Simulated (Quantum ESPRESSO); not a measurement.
# BAs (F-43m): the As K absorption edge, part 2 of 3

What does one-electron theory with a core hole give for the As K edge of BAs (F-43m)?

Quantum ESPRESSO 7.5; X-ray absorption near-edge structure, plane-wave PAW PBE, one-electron final states by a Lanczos continued fraction.

So far. Step 2 (The field without a hole): The mesh shows a gap of 1.17 eV, so the hole is first treated in a charged cell, without the excited electron. Step 3 (Spectrum without a core hole, As atom 1): Main maxima below 30 eV (height): 4.6 eV (1.36), 8.0 eV (1.34), 15.2 eV (1.57) and 21.1 eV (0.76). A K edge sees empty p states on the absorber.

### Step 5. The atom with a core hole

Level of this step: all-electron atom with a core hole and its PAW potential, PBE, scalar-relativistic (Quantum ESPRESSO).

The final state has one core electron fewer, so a PAW data set is made for an atom with that hole.

As.pbe-nx-kjpaw-1sch.ld1.in reads:

```
&input
   title='As', zed=33., rel=1, iswitch=3, dft='PBE',
   config='1s1 2s2 2p6 3s2 3p6 4s2 4p4 3d10 4d-1'
/
&inputp
   file_pseudopw='As.pbe-nx-kjpaw-1sch.UPF', author='',
   lpaw=.true.,
   pseudotype=3,
   lloc=2,
   which_augfun='PSQ',
   rmatch_augfun_nc=.true.,
   nlcc=.true.,
   new_core_ps=.true.,
   rcore=1.5,
   tm=.true.,
   zval=6,
   lgipaw_reconstruction=.true., use_paw_as_gipaw=.true.
/
5
4S  1  0  2.00  0.00  1.60  1.80  0.0
4S  1  0  0.00  0.40  1.60  1.80  0.0
4P  2  1  4.00  0.00  1.60  2.00  0.0
4P  2  1  0.00  2.00  1.60  2.00  0.0
4D  3  2  -2.00  0.50  2.00  2.00  0.0
```

Command:

```
$ ld1.x < As.pbe-nx-kjpaw-1sch.ld1.in > As.pbe-nx-kjpaw-1sch.ld1.out
```

The program printed:

```text
     [... banner and references ...]
PAW data will be used for GIPAW calculation
     --------------------------- All-electron run ----------------------------

     As
     scalar relativistic calculation

     atomic number is 33.00
     dft =PBE   lsd =0 sic =0 latt =0  beta=0.20 tr2=1.0E-14
     Exchange-correlation= PBE
                           (   1   4   3   4   0   0   0)
     mesh =1209 r(mesh) =  99.83237 a.u. xmin = -7.00 dx = 0.01250
     1 Ry =  13.60569312 eV, c = 137.03599908

     n l     nl                  e(Ry)          e(Ha)          e(eV)
     1 0     1S 1( 1.00)      -890.3092      -445.1546    -12113.2738
     2 0     2S 1( 2.00)      -115.8507       -57.9253     -1576.2286
     2 1     2P 1( 6.00)      -103.6545       -51.8273     -1410.2916
[...]
3 2     3D 1(10.00)        -3.9503        -1.9752       -53.7471

     final scf error:  1.0E-14 reached in  30 iterations

     Etot =   -3646.376595 Ry,   -1823.188298 Ha,  -49611.480966 eV

     Ekin =    3704.974594 Ry,    1852.487297 Ha,   50408.747354 eV
     Encl =   -9008.997439 Ry,   -4504.498720 Ha, -122573.654506 eV
     Eh   =    1805.311342 Ry,     902.655671 Ha,   24562.512110 eV
     Exc  =    -147.665092 Ry,     -73.832546 Ha,   -2009.085924 eV

     normalization and overlap integrals

     s(1S/1S) =  1.000000  <r> =   0.0451  <r2> =    0.0027  r(max) =   0.0296
     s(1S/2S) = -0.005506
     s(1S/3S) = -0.002103
     s(1S/4S) = -0.000662
     s(2S/2S) =  1.000000  <r> =   0.1983  <r2> =    0.0464  r(max) =   0.1659
[...]
s(2P/2P) =  1.000000  <r> =   0.1717  <r2> =    0.0361  r(max) =   0.1325
     s(2P/3P) = -0.001029
     s(2P/4P) = -0.000251
     s(3S/3S) =  1.000000  <r> =   0.5803  <r2> =    0.3877  r(max) =   0.5046
[...]
Ekin =    3704.974594 Ry,    1852.487297 Ha,   50408.747354 eV
     Encl =   -9008.997439 Ry,   -4504.498720 Ha, -122573.654506 eV
     Eh   =    1805.311342 Ry,     902.655671 Ha,   24562.512110 eV
     Exc  =    -147.665092 Ry,     -73.832546 Ha,   -2009.085924 eV

     normalization and overlap integrals

[...]
s(2S/4S) = -0.000387
     s(2P/2P) =  1.000000  <r> =   0.1717  <r2> =    0.0361  r(max) =   0.1325
     s(2P/3P) = -0.001029
     s(2P/4P) = -0.000251
     s(3S/3S) =  1.000000  <r> =   0.5803  <r2> =    0.3877  r(max) =   0.5046
     s(3S/4S) = -0.000233
     s(3P/3P) =  1.000000  <r> =   0.5907  <r2> =    0.4093  r(max) =   0.4983
     s(3P/4P) = -0.000163
     s(4S/4S) =  1.000000  <r> =   1.8150  <r2> =    3.7887  r(max) =   1.5349
     s(4P/4P) =  1.000000  <r> =   2.3007  <r2> =    6.2655  r(max) =   1.8058
     s(3D/3D) =  1.000000  <r> =   0.6288  <r2> =    0.4947  r(max) =   0.4509

     ------------------------ End of All-electron run ------------------------

     ---------------------- Testing the pseudopotential ----------------------

     As
     scalar relativistic calculation

     atomic number is 33.00   valence charge is  6.00
     dft = SLA  PW   PBX  PBC   lsd =0 sic =0 latt =0  beta=0.20 tr2=1.0E-14
     mesh =1209 r(mesh) =  99.83237 xmin = -7.00 dx = 0.01250

     n l     nl             e AE (Ry)        e PS (Ry)    De AE-PS (Ry)
     1 0     4S   1( 2.00)       -1.24262       -1.24262        0.00000
     2 1     4P   1( 4.00)       -0.48132       -0.48132        0.00000

     eps = 3.2E-15  iter =  3

     Etot =   -3646.376595 Ry,   -1823.188298 Ha,  -49611.480966 eV
     Etotps =  -161.078763 Ry,     -80.539382 Ha,   -2191.588222 eV

     Ekin =      32.070579 Ry,      16.035289 Ha,     436.342453 eV
     Encl =     -60.788705 Ry,     -30.394353 Ha,    -827.072472 eV
     Ehrt =      15.304452 Ry,       7.652226 Ha,     208.227681 eV
     Ecxc =    -147.665089 Ry,     -73.832544 Ha,   -2009.085885 eV
     (Ecc =      -5.804759 Ry,      -2.902380 Ha,     -78.977774 eV)

     ---------------------- End of pseudopotential test ----------------------
```

It took 0.78 s on 1 MPI rank of AMD EPYC 9R45, shared host; peak memory 0.13 GiB.

Removing the core electron and adding it to the valence shell costs the free atom 11908.2 eV.

### Step 6. Supercell with FCH, As atom 1

The holes are 5.9 Å apart. The excited electron is left out and a uniform background balances the charge.

scf.in reads:

```
&control
   calculation='scf', prefix='x', pseudo_dir='../pp', outdir='tmp', tprnfor=.true.
/
&system
   ibrav=0, nat=12, ntyp=3, nbnd=28
   ecutwfc=43, ecutrho=360
   occupations='fixed'
   tot_charge=1
/
&electrons
   conv_thr=1.2e-07, electron_maxstep=120
   mixing_beta=0.5
/
ATOMIC_SPECIES
As0 1.0 As.pbe-nx-kjpaw-1sch.UPF
As 1.0 As.pbe-nx-kjpaw.UPF
B 1.0 B.pbe-n-kjpaw.UPF
CELL_PARAMETERS angstrom
  -2.38850000 -2.38850000 -4.77700000
  -2.38850000 -2.38850000 4.77700000
  -2.38850000 4.77700000 2.38850000
ATOMIC_POSITIONS crystal
As0  0.87500000 0.62500000 0.00000000
As   0.54166667 0.62500000 0.33333333
As   0.37500000 0.12500000 0.00000000
As   0.20833333 0.62500000 0.66666667
As   0.04166667 0.12500000 0.33333333
As   0.70833333 0.12500000 0.66666667
B    0.00000000 0.00000000 0.00000000
B    0.66666667 0.00000000 0.33333333
B    0.50000000 0.50000000 0.00000000
B    0.33333333 0.00000000 0.66666667
B    0.16666667 0.50000000 0.33333333
B    0.83333333 0.50000000 0.66666667
K_POINTS automatic
4 3 4 0 0 0
```

Command:

```
$ OMP_NUM_THREADS=1 mpirun --oversubscribe --bind-to none -np 4 pw.x -nk 4 -in scf.in > scf.out
```

The program printed:

```text
     [... banner and references ...]
[banner, memory and clock lines left out]
using ibrav=0 with symmetry is DISCOURAGED, use correct ibrav instead

     G-vector sticks info

     bravais-lattice index     =            0
     lattice parameter (alat)  =      11.0560  a.u.
     unit-cell volume          =    1103.4524 (a.u.)^3
     number of atoms/cell      =           12
     number of atomic types    =            3
     number of electrons       =        48.00
     number of Kohn-Sham states=           28
     kinetic-energy cutoff     =      43.0000  Ry
     charge density cutoff     =     360.0000  Ry
     scf convergence threshold =      1.2E-07
     mixing beta               =       0.5000
     number of iterations used =            8  plain     mixing
     Exchange-correlation= SLA  PW   PBX  PBC
                           (   1   4   3   4   0   0   0)

     celldm(1)=  11.056043  celldm(2)=   0.000000  celldm(3)=   0.000000
     celldm(4)=   0.000000  celldm(5)=   0.000000  celldm(6)=   0.000000

     crystal axes: (cart. coord. in units of alat)
               a(1) = (  -0.408248  -0.408248  -0.816497 )
               a(2) = (  -0.408248  -0.408248   0.816497 )
               a(3) = (  -0.408248   0.816497   0.408248 )

     reciprocal axes: (cart. coord. in units 2 pi/alat)
               b(1) = ( -1.020621 -0.204124 -0.612372 )
               b(2) = ( -0.612372 -0.612372  0.612372 )
               b(3) = ( -0.816497  0.816497  0.000000 )

     PseudoPot. #1 for As:     Pseudo is Projector augmented-wave + core cor, Zval =  6.0

     PseudoPot. #2 for As:     Pseudo is Projector augmented-wave + core cor, Zval =  5.0

     ../pp/B.pbe-n-kjpaw.UPF
[...]
iteration # 10     ecut=    43.00 Ry     beta= 0.50
     Davidson diagonalization with overlap
     ethr =  1.32E-09,  avg # of iterations =  1.2

     total energy              =   -1110.67130435 Ry
     estimated scf accuracy    <       0.00000016 Ry

     iteration # 11     ecut=    43.00 Ry     beta= 0.50
     Davidson diagonalization with overlap
     ethr =  3.25E-10,  avg # of iterations =  3.2

     End of self-consistent calculation

          k =-0.0000 0.0000 0.0000 (  5259 PWs)   bands (ev):

    -7.4868  -4.9886  -3.4393  -2.7375  -2.6369  -2.6077  -0.2771   0.1401
     0.4374   0.7869   1.0404   2.3186   2.4657   3.3533   3.3876   4.4071
     4.9548   5.2598   5.8699   6.6514   6.6737   8.5714   8.6403   8.6520
    10.7411  11.0525  11.4198  11.6849

     [... bands of 16 further k-points ...]

     highest occupied, lowest unoccupied level (ev):     8.6520   10.0309

!    total energy              =   -1110.67130441 Ry
     total all-electron energy =    -26555.242017 Ry
     estimated scf accuracy    <       0.00000006 Ry

     The total energy is the sum of the following terms:
     one-electron contribution =      40.95726836 Ry
     hartree contribution      =       7.97142726 Ry
     xc contribution           =     -85.19509398 Ry
     ewald contribution        =    -125.49043717 Ry
     one-center paw contrib.   =    -948.91446888 Ry

     convergence has been achieved in  11 iterations

     Forces acting on atoms (cartesian axes, Ry/au):

     atom    1 type  1   force =    -0.00307267   -0.00307267    0.00140556
     atom    2 type  2   force =    -0.01098892   -0.00997051    0.01181017
     atom    3 type  2   force =     0.00281534    0.00281534   -0.01821113
[...]
atom   11 type  3   force =     0.00173731    0.00873920   -0.01399608
     atom   12 type  3   force =     0.00873920    0.00173731   -0.01399608

     Total force =     0.054139     Total SCF correction =     0.000032

     XML data file, charge density, pseudopotentials, collected wavefunctions
```

The job ended after 10 s (4 MPI ranks; peak memory 0.18 GiB; 40 s of CPU time).

Energy with the hole: -361302.474 eV, cores included.

### Step 7. Spectrum with FCH, As atom 1

The Lanczos recursion gives the spectrum without computing empty bands; each polarisation needs a run of its own on the full k mesh. xe0 is set between filled and empty states, and states below it are cut. The file of filecore holds the core orbital, taken from the hole-free data set.

xspectra.in reads:

```
&input_xspectra
   calculation='xanes_dipole', edge='K'
   prefix='x', outdir='tmp', xiabs=1, xe0=9.3415
   xonly_plot=.false., x_save_file='xanes.sav'
   xniter=3000, xcheck_conv=20, xerror=0.005
   xcoordcrys=.false., xepsilon(1)=1, xepsilon(2)=0, xepsilon(3)=0
/
&plot
   xnepoint=501, xemin=-10, xemax=70, terminator=.true., cut_occ_states=.true.
   xgamma=0.4
/
&pseudos
   filecore='../As.wfc'
/
&cut_occ
   cut_desmooth=0.1, cut_stepl=0.05, cut_stepu=0.05, cut_ierror=1e-5
/
4 3 4 0 0 0
```

xspectra_1.in, as its differences from xspectra.in of step 7:

```diff
@@ -5,3 +5,3 @@
    xniter=3000, xcheck_conv=20, xerror=0.005
-   xcoordcrys=.false., xepsilon(1)=1, xepsilon(2)=0, xepsilon(3)=0
+   xcoordcrys=.false., xepsilon(1)=0, xepsilon(2)=0, xepsilon(3)=1
 /
```

Command:

```
$ OMP_NUM_THREADS=1 mpirun --oversubscribe --bind-to none -np 4 xspectra.x -nk 4 -in xspectra.in > xspectra.out
```

The program printed:

```text
     [... banner and references ...]
Reading input_file

     calculation: xanes_dipole

     xepsilon  [cartesian coordinates]:   1.000000   0.000000   0.000000

     xonly_plot: FALSE
        => complete calculation: Lanczos + spectrum plot

     filecore (core-wavefunction file): ../As.wfc

     main plot parameters:
        cut_occ_states: TRUE
        gamma_mode:  constant
        -> using xgamma [eV]:  0.40
        xemin [eV]: -10.00
        xemax [eV]:  70.00
        xnepoint:  501
        xe0 [eV]:   9.341500 (energy zero read in input file)

     WARNING: variable ef_r is obsolete

                      Reading SCF save directory: x.save

     tmp/x.save/

     Exchange-correlation= PBE
                           (   1   4   3   4   0   0   0)

     G-vector sticks info

                           Getting the Fermi energy

     From SCF save directory:
        ehomo [eV]:    8.6520 (highest occupied level)
        elumo [eV]:   10.0309 (lowest occupied level)
        ef    [eV]:    8.6520

     -> ef (in eV) will be written in x_save_file

                           Energy zero of the spectrum

     -> ef will NOT be used as energy zero of the spectrum
       (because xe0 read in input file)

     G-vector sticks info

     bravais-lattice index     =            0
     lattice parameter (alat)  =      11.0560  a.u.
     unit-cell volume          =    1103.4524 (a.u.)^3
     number of atoms/cell      =           12
     number of atomic types    =            3
     number of electrons       =        48.00
     number of Kohn-Sham states=           28
     kinetic-energy cutoff     =      43.0000  Ry
     charge density cutoff     =     360.0000  Ry
     Exchange-correlation= PBE
                           (   1   4   3   4   0   0   0)

     celldm(1)=  11.056043  celldm(2)=   0.000000  celldm(3)=   0.000000
     celldm(4)=   0.000000  celldm(5)=   0.000000  celldm(6)=   0.000000

     crystal axes: (cart. coord. in units of alat)
               a(1) = (  -0.408248  -0.408248  -0.816497 )
               a(2) = (  -0.408248  -0.408248   0.816497 )
               a(3) = (  -0.408248   0.816497   0.408248 )

     reciprocal axes: (cart. coord. in units 2 pi/alat)
               b(1) = ( -1.020621 -0.204124 -0.612372 )
               b(2) = ( -0.612372 -0.612372  0.612372 )
               b(3) = ( -0.816497  0.816497  0.000000 )

     PseudoPot. #1 for As:     Pseudo is Projector augmented-wave + core cor, Zval =  6.0

     PseudoPot. #2 for As:     Pseudo is Projector augmented-wave + core cor, Zval =  5.0

     ../pp/B.pbe-n-kjpaw.UPF
     Pseudo is Projector augmented-wave + core cor, Zval =  3.0
     Shape of augmentation charge: PSQ
     Using radial grid of 1059 points,  4 beta functions with:
                l(1) =   0
                l(2) =   0
                l(3) =   1
                l(4) =   1
     Q(r) pseudized with 0 coefficients

     atomic species   valence    mass     pseudopotential
     As0               6.00     1.00000     As( 1.00)
     As                5.00     1.00000     As( 1.00)
     B                 3.00     1.00000     B ( 1.00)

      2 Sym. Ops. (no inversion) found

   Cartesian axes

     site n.     atom                  positions (alat units)
         1        As0    tau(   1) = (  -0.6123724  -0.6123724  -0.2041241  )
         2        As     tau(   2) = (  -0.6123724  -0.2041241   0.2041241  )
         3        As     tau(   3) = (  -0.2041241  -0.2041241  -0.2041241  )
         4        As     tau(   4) = (  -0.6123724   0.2041241   0.6123724  )
         5        As     tau(   5) = (  -0.2041241   0.2041241   0.2041241  )
         6        As     tau(   6) = (  -0.6123724   0.2041241  -0.2041241  )
         7        B      tau(   7) = (  -0.0000000   0.0000000   0.0000000  )
         8        B      tau(   8) = (  -0.4082483  -0.0000000  -0.4082483  )
         9        B      tau(   9) = (  -0.4082483  -0.4082483   0.0000000  )
        10        B      tau(  10) = (  -0.4082483   0.4082483   0.0000000  )
[...]
k(    3) = (  -0.4082483   0.4082483   0.0000000), wk =   0.0416667
        k(    4) = (  -0.6123724   0.6123724   0.0000000), wk =   0.0416667
        k(    5) = (  -0.2041241  -0.2041241   0.2041241), wk =   0.0416667
[...]
k(   46) = (  -1.3778380  -0.3572173  -0.0510310), wk =   0.0416667
        k(   47) = (  -1.5819621  -0.1530931  -0.0510310), wk =   0.0416667
        k(   48) = (  -1.7860863   0.0510310  -0.0510310), wk =   0.0416667

     Dense  grid:   127337 G-vectors     FFT dimensions: (  72,  72,  72)

     Smooth grid:    41999 G-vectors     FFT dimensions: (  48,  48,  48)

     The potential is recalculated from file :
     tmp/x.save/charge-density

     Starting wfcs are   48 atomic wfcs
     Checking if some PAW data can be deallocated...

               Reading core wavefunction file for the absorbing atom

     ../As.wfc successfully read

                              Attributing the PAW radii
                     for the absorbing atom [units: Bohr radius]

        PAW proj 1: r_paw(l= 0)= 2.70  (1.5*r_cut)
        PAW proj 2: r_paw(l= 0)= 2.70  (1.5*r_cut)
        PAW proj 3: r_paw(l= 1)= 3.00  (1.5*r_cut)
        PAW proj 4: r_paw(l= 1)= 3.00  (1.5*r_cut)

        NB: The calculation will not necessary use all these r_paw values.
            - For a edge in the electric-dipole approximation,
              only the r_paw(l=1) values are used.
            - For a K edge in the electric-quadrupole approximation,
              only the r_paw(l=2) values are used.

            - For a L2 or L3 edge in the electric-quadrupole approximation,

              all projectors (s, p and d) are used.

                          Starting XANES calculation
                     in the electric dipole approximation

     Method of calculation based on the Lanczos recursion algorithm
        - STEP 1: Construction of a kpoint-dependent Lanczos basis,
          in which the Hamiltonian is tridiagonal (each 'iter'
          corresponds to the calculation of one more Lanczos vector)
        - STEP 2: Calculation of the cross-section as a continued fraction
          averaged over the k-points.

     ... Begin STEP 1 ...

        Radial transition matrix element(s) used in the calculation of the
        initial vector of the Lanczos basis (|tilde{phi}_abs> normalized)
        | For PAW proj. (l=1) #1: radial matrix element =   0.003280934
        | For PAW proj. (l=1) #2: radial matrix element =   0.004836953

NB: the    12 k-point are not all listed below because npool=  4
        |-------------------------------------------------------------
        ! k-point #     1:  (-0.0000,  0.0000,  0.0000),  0.0417,   1
        |-------------------------------------------------------------
 okvan= T
        |   Norm of the initial Lanczos vector: 0.32611654E-02
        |   Estimated error at iter     20:   1.00497072
        |   Estimated error at iter     40:   0.25249030
        |   Estimated error at iter     60:   0.26603991
        |   Estimated error at iter     80:   0.20845798
        |   Estimated error at iter    100:   0.10738111
[...]
!   => CONVERGED at iter    460 with error=  0.00352924
        |-------------------------------------------------------------
        ! k-point #     2:  (-0.2041,  0.2041,  0.0000),  0.0417,   1
        |-------------------------------------------------------------
 okvan= T
        |   Norm of the initial Lanczos vector: 0.32612545E-02
[...]
!   => CONVERGED at iter    480 with error=  0.00476090
        |-------------------------------------------------------------
     [... 9 further k-points ...]
        ! k-point #    12:  (-1.0206,  0.2041,  0.4082),  0.0417,   1
        |-------------------------------------------------------------
 okvan= T
        |   Norm of the initial Lanczos vector: 0.32612343E-02
[...]
|   Estimated error at iter    420:   0.00996416
        |   Estimated error at iter    440:   0.01319590
        |   Estimated error at iter    460:   0.00959892
        !   => CONVERGED at iter    480 with error=  0.00459027

     Results of STEP 1 successfully written in x_save_file
     x_save_file name:
     ->  xanes.sav
     x_save_file version:  2

     ... End STEP 1 ...

     ... Begin STEP 2 ...

     The spectrum is calculated using the following parameters:
        xe0 [eV]:    9.3415
        the occupied states are elimintate from the spectrum
        xemin [eV]: -10.00
        xemax [eV]:  70.00
        xnepoint:  501
        constant broadening parameter [eV]:    0.400
        Core level energy [eV]: -0.1187E+05
         (from electron binding energy of neutral atoms in X-ray data booklet)

     Cross-section successfully written in xanes.dat

     ... End STEP 2 ...

                                END JOB XSpectra
```

The job ended after 23 s (4 MPI ranks; peak memory 0.14 GiB).

The As K spectrum, As atom 1, full core hole (charged cell) (energy from the lowest empty level; intensity scaled to a mean of 1 over the first 20 eV; folded afterwards to Lorentzian half width 1.07 eV up to 4 eV, rising linearly to 1.75 eV at 25 eV; the points at xe0, where the cut of filled states can leave a spike, are interpolated):

| E (eV) | intensity |
| --- | --- |
| -2.0 | 0.17 |
| -1.4 | 0.22 |
| -0.8 | 0.29 |
| -0.2 | 0.42 |
| 0.4 | 0.60 |
| 1.0 | 0.83 |
| 1.6 | 1.06 |
| 2.2 | 1.24 |
| 2.8 | 1.38 |
| 3.4 | 1.48 |
| 4.0 | 1.45 |
| 4.6 | 1.36 |
| 5.2 | 1.26 |
| 5.8 | 1.17 |
| 6.4 | 1.13 |
| 7.0 | 1.09 |
| 7.6 | 1.03 |
| 8.2 | 0.96 |
| 8.8 | 0.89 |
| 9.4 | 0.85 |
| 10.0 | 0.84 |
| 10.6 | 0.85 |
| 11.2 | 0.88 |
| 11.8 | 0.94 |
| 12.4 | 1.02 |
| 13.0 | 1.13 |
| 13.6 | 1.24 |
| 14.2 | 1.31 |
| 14.8 | 1.28 |
| 15.4 | 1.13 |
| 16.0 | 0.93 |
| 16.6 | 0.78 |
| 17.2 | 0.69 |
| 17.8 | 0.64 |
| 18.4 | 0.60 |
| 19.0 | 0.57 |
| 19.6 | 0.56 |
| 20.2 | 0.56 |
| 20.8 | 0.57 |
| 21.4 | 0.58 |
| 22.0 | 0.59 |
| 22.6 | 0.61 |
| 23.2 | 0.62 |
| 23.8 | 0.62 |
| 24.4 | 0.62 |
| 25.0 | 0.62 |
| 25.6 | 0.62 |
| 26.2 | 0.62 |
| 26.8 | 0.62 |
| 27.4 | 0.61 |
| 28.0 | 0.59 |
| 28.6 | 0.58 |
| 29.2 | 0.58 |
| 29.8 | 0.58 |
| 30.4 | 0.59 |
| 31.0 | 0.60 |
| 31.6 | 0.60 |

Main maxima below 30 eV (height): 3.6 eV (1.48), 14.4 eV (1.32) and 23.9 eV (0.62). 

[end of part 2 of 3]

[Banner, clock and machine lines of the logs are left out without a mark of their own.]

[Logs are printed without paths, hosts, clocks, repeated set-up lines and the standing remarks that a program may print on its own settings, such as how far it seeks lower states.]

[Hosts, paths, dates, database ids (printed as entryN), source tags and the programs' standing remarks are cut or masked in the printed files.]

[Lists of maxima count a maximum above −3 eV only where it reaches 4 % of the highest in the window and stands out from its surroundings by 2 % of it (1.5 % where it reaches 55 %); shoulders and weaker maxima are passed over, and of the rest the first, up to two pre-edge ones and the few strongest are named.]
